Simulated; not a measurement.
Theory: DFT PBE, scalar-relativistic, plane waves, PAW. All cells share a 420 eV cutoff and Γ-centred k meshes spaced at most about 0.3 Å⁻¹ (about 0.25 or finer for metals, 2π included). No spin polarisation in the final relaxations.

Temperature and zero-point effects are left out.

Two relaxed structures of Ga₂SnTe₂:

A.

```xyz
10
Lattice="4.0717 0.0000 0.0000 -2.0359 3.5262 0.0000 0.0000 0.0000 20.8335" Properties=species:S:1:pos:R:3 pbc="T T T"
Ga    0.0000    2.3508    8.5017
Ga    2.0359    1.1754   18.9185
Ga    0.0000    2.3508    1.9150
Ga    2.0359    1.1754   12.3317
Sn    0.0000    0.0000   10.4167
Sn    0.0000    0.0000    0.0000
Te    2.0359    1.1754    7.0753
Te    0.0000    2.3508   17.4921
Te    2.0359    1.1754    3.3414
Te    0.0000    2.3508   13.7581
```

B.

```xyz
5
Lattice="4.0138 0.0000 0.0000 -2.0069 3.4761 0.0000 0.0000 0.0000 11.9989" Properties=species:S:1:pos:R:3 pbc="T T T"
Ga    0.0000    0.0000    3.3165
Ga    0.0000    0.0000    8.6824
Sn    0.0000    0.0000    5.9995
Te    0.0000    2.3174    1.9912
Te    2.0069    1.1587   10.0077
```

**Question.** Which form is favoured at zero pressure, and by what margin per atom?

**Answer.** They are level within the accuracy (under 1 meV/atom apart). A has space group P6_3/mmc (No. 194), 29.9 Å³/atom and no gap on its mesh; B has space group P-3m1 (No. 164), 33.5 Å³/atom and no gap. Counting Te atoms around Ga and Sn (those within 1.25 times the shortest such distance or 1.15 times the sum of covalent radii; the shortest distance is added where it is long for a bond), A has Ga 3, Sn 6 from 4.1 Å and B has Ga 3, Sn 6 from 4.6 Å. In A, Ga is surrounded by 3 Te at 2.75 Å and 3 Sn at 3.03 Å; Sn has 6 Ga at 3.03 Å; around Te lie 3 Ga at 2.75 Å. In B, around Ga lie 3 Te at 2.67 Å and 1 Sn at 2.68 Å; around Sn lie 2 Ga at 2.68 Å; Te has 3 Ga at 2.67 Å. Both come from invented guesses.

The k mesh leaves some 4 meV/atom of noise in the energy of each metallic cell. Weakly bound directions are ill-defined at this level, which has no dispersion term (P6_3/mmc, P-3m1), and this can change margins and order among such cells. These runs have no spin–orbit coupling, which can matter for Te. Cells relaxed within their symmetry can be saddle points.

Timing: of two of the runs behind this (PBE cell relaxation; inputs of 5 to 10 atoms), the shorter needed 1.8 min of wall time and the longer 3.5 min, on one thread of Intel Xeon 6975P-C (Granite Rapids). Launch command: `dft run input.yaml --threads 1 --pin off --max-ram 2560MiB --backend cpu --events-out ev --progress --plain --runs-dir out`. The hosts were shared, so the times are rough. The program was a development build.
